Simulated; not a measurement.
Theory: DFT PBE, scalar-relativistic, plane waves, PAW. All cells share a 420 eV cutoff and Γ-centred k meshes spaced about 0.3 Å⁻¹ or finer (0.25 for metals, 2π included). No spin polarisation.

All energies are static (0 K, no zero-point motion).

Compare these two cells of Cs₃InO₂, each relaxed at this level.

A.

```xyz
6
Lattice="7.0319 -2.2638 0.0000 7.0319 2.2638 0.0000 -2.1934 0.0000 6.5203" Properties=species:S:1:pos:R:3 pbc="T T T"
Cs    0.0000    0.0000    0.0000
Cs    1.6380    0.0000    4.9604
Cs   10.2324    0.0000    1.5600
In    5.9352    0.0000    3.2602
O     6.8647    0.0000    5.2482
O     5.0057    0.0000    1.2721
```

B.

```xyz
6
Lattice="5.5773 0.0000 0.0000 0.0000 5.5773 0.0000 0.0000 0.0000 6.8880" Properties=species:S:1:pos:R:3 pbc="T T T"
Cs    2.7886    2.7886    1.0062
Cs    0.0000    2.7886    4.6782
Cs    2.7886    0.0000    4.6782
In    0.0000    0.0000    1.5593
O     2.7886    2.7886    3.5564
O     0.0000    0.0000    6.4574
```

Task: Which is lower in energy, and by how much?

Result: B is lower, by 23 meV/atom. A has space group C2/m (No. 12), 34.6 Å³/atom and no gap on its mesh; B has space group P4mm (No. 99), 35.7 Å³/atom and a gap of 0.30 eV. Counting O atoms around Cs and In (those within 1.25 times the shortest such distance or 1.15 times the sum of covalent radii; a plus sign parts nearer from farther groups; a slash parts the counts of unlike sites), A has Cs 3/4, In 2 and B has Cs 1/2+2, In 1. The lower one is the more open, so pressure narrows the difference. Both come from trial cells of a structure search, whose lowest cell (Pm, 35.3 Å³/atom) lies 108 meV/atom below the lower of the two.

Kohn–Sham gaps at this level usually fall short of measured ones. Trial moments fell under 0.15 μB along the way in C2/m; another start might hold them. Small gaps are read on the mesh alone, and bands can cross between its points. Cells relaxed within their symmetry can be saddle points. Some types were kept out of the candidates beforehand, so the set may lack a known form.

Wall times, where recorded: PBE single point (2 runs, 6 atoms), 70 to 86 s each on one thread; PBE cell relaxation (3 runs, 6 to 12 atoms), 3.1 to 5.9 min each on 1 to 4 threads. They ran on AMD EPYC 7R43 (Zen 3). Launch command of the longest: `dft run input.yaml --threads 1 --pin off --max-ram 2560MiB --backend cpu --events-out ev --progress --plain --runs-dir out`. This isn't a like-for-like benchmark. The hosts were shared with other jobs. The program was a development build.
